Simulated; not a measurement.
A trial cell of Mg₃SeO, before relaxation:

```cif
data_structure
_symmetry_space_group_name_H-M 'R32:H'
_symmetry_Int_Tables_number 155
_cell_length_a 6.1212
_cell_length_b 6.1212
_cell_length_c 7.4825
_cell_angle_alpha 90.000
_cell_angle_beta 90.000
_cell_angle_gamma 120.000
_cell_volume 242.80
loop_
_atom_site_label
_atom_site_type_symbol
_atom_site_symmetry_multiplicity
_atom_site_Wyckoff_symbol
_atom_site_fract_x
_atom_site_fract_y
_atom_site_fract_z
_atom_site_occupancy
Mg1 Mg 9 e 0.00000 0.48914 0.50000 1
Se1 Se 3 a 0.00000 0.00000 0.00000 1
O1 O 3 b 0.00000 0.00000 0.50000 1
```

Level of theory: DFT PBE, scalar-relativistic, plane waves, PAW. Cutoff 420 eV, Gaussian smearing, Γ-centred meshes. Cell and atoms relax first on a coarse mesh and then on a finer one. In between, the cell is made exact in the group found at 0.06 Å. In metals the finer mesh still leaves noise of several meV/atom or more. The steps can't lower the symmetry of their start. No spin polarisation in the relaxation; trial moments died out in a coarse test.

A guess keeps its type if space group and coordination stay and the shape of the cell changes little (axis ratios within about 15 %, angles within 6°); the volume may change.

Problem. Does this structure survive the relaxation?

Solution. It doesn't keep its type. The symmetry stays R32 (No. 155). The volume per atom grows by 45.4 %, from 16.2 to 23.5 Å³. The shortest distance goes from 2.16 Å (Mg–Se) to 1.90 Å (Mg–O). The ratio c/a of the conventional cell changes by a factor of 1.81. Counting neighbours within 15 % of an atom's shortest distance, the start has Mg 2, O 12, Se 6 and the end Mg 1, O 3, Se 6. In detail, at the end around Mg lie 1 O at 1.90 Å and 2 Se at 2.83 Å; Se is surrounded by 6 Mg at 2.83 Å; around O lie 3 Mg at 1.90 Å.

Space group R32:H (No. 155). a = 5.694 Å, b = 5.694 Å, c = 12.570 Å, α = 90.00°, β = 90.00°, γ = 120.00°
| atom | site | symmetry | x | y | z |
| --- | --- | --- | --- | --- | --- |
| Mg | 9e | .2 | 0.3333 | 0.9995 | 0.1667 |
| Se | 3a | 32 | 0.0000 | 0.0000 | 0.0000 |
| O | 3b | 32 | 0.3333 | 0.6667 | 0.1667 |

Formation energies are uncorrected and refer to the elements' standard structures at the same level (O₂ as a molecule).

Problem. At what energy does it end?

Solution. −1.06 eV/atom.

The last run used a 12×12×12 mesh for its 5-atom cell and Gaussian smearing of 0.10 eV. The reference form of Se is held partly by dispersion forces, which this level lacks. A structure relaxed within its symmetry needn't be a true minimum. Another cell of Mg3SeO relaxed alike, in P4mm, lies 79 meV/atom lower, so this cell isn't the stable form at this level.

Wall time of the runs with 5 atoms in the input, where recorded: PBE single point (3 runs), 12 to 78 s each; PBE cell relaxation (3 runs), 6 to 8.9 min each. They ran on one thread of Intel Xeon at 2.5 GHz (Skylake/Cascade Lake). Launch command: `dft run input.yaml --threads 1 --pin off --max-ram 2560MiB --backend cpu --events-out ev --progress --plain --runs-dir out`. Each time covers all that its run computed. The hosts were shared, so the times are rough. The program was a development build.
